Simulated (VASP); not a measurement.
GeS, 2 atoms in the cell. It takes space group Cmmm (No. 65, orthorhombic). The conventional cell has a = 3.462 Å, b = 4.964 Å, c = 4.819 Å, α = 90.00°, β = 90.00°, γ = 90.00°. Ge (site symmetry mmm) is surrounded by 4 S at 2.97 Å and 4 Ge at 3.03 Å. S (site symmetry mmm) is surrounded by 4 Ge at 2.97 Å and 4 S at 3.03 Å. The cell was built by a generator and needn't be a form met in nature. The cell isn't the ideal one: species swapped into the TaRe type (Cmmm, No. 65).

| Quantity | Value |
| --- | --- |
| Program | VASP 6.6.1 |
| Task | single point |
| Functional | PBE |
| Potentials or basis | VASP PAW PBE potentials, release 64 (Ge_d, S) |
| Cutoff | 520 eV |
| k mesh | 6 × 6 × 4 |
| Occupations | gaussian, width 0.1 eV |
| Spin | no spin polarisation |
| Dipole correction | no |
| Further INCAR settings | ALGO = Normal; EDIFF = 1e-06; NBANDS = 17 |

Potentials or basis: VASP PAW PBE potentials, release 64 (Ge_d, S).

Launch:

```sh
$ cat potpaw_PBE.64/Ge_d/POTCAR potpaw_PBE.64/S/POTCAR > POTCAR
$ mpirun -np 1 vasp_std > vasp.out
```

Hardware: 1 thread of Intel(R) Xeon(R) Platinum 8259CL CPU @ 2.50GHz (Skylake/Cascade Lake), on a shared host.

**Question.** How long does it take, and how much memory?

**Answer.** Wall time 18 s on 1 thread of Intel(R) Xeon(R) Platinum 8259CL CPU @ 2.50GHz (Skylake/Cascade Lake), with other jobs on the host, peak memory 0.16 GiB. Counts: scf iterations 12, k points 39.
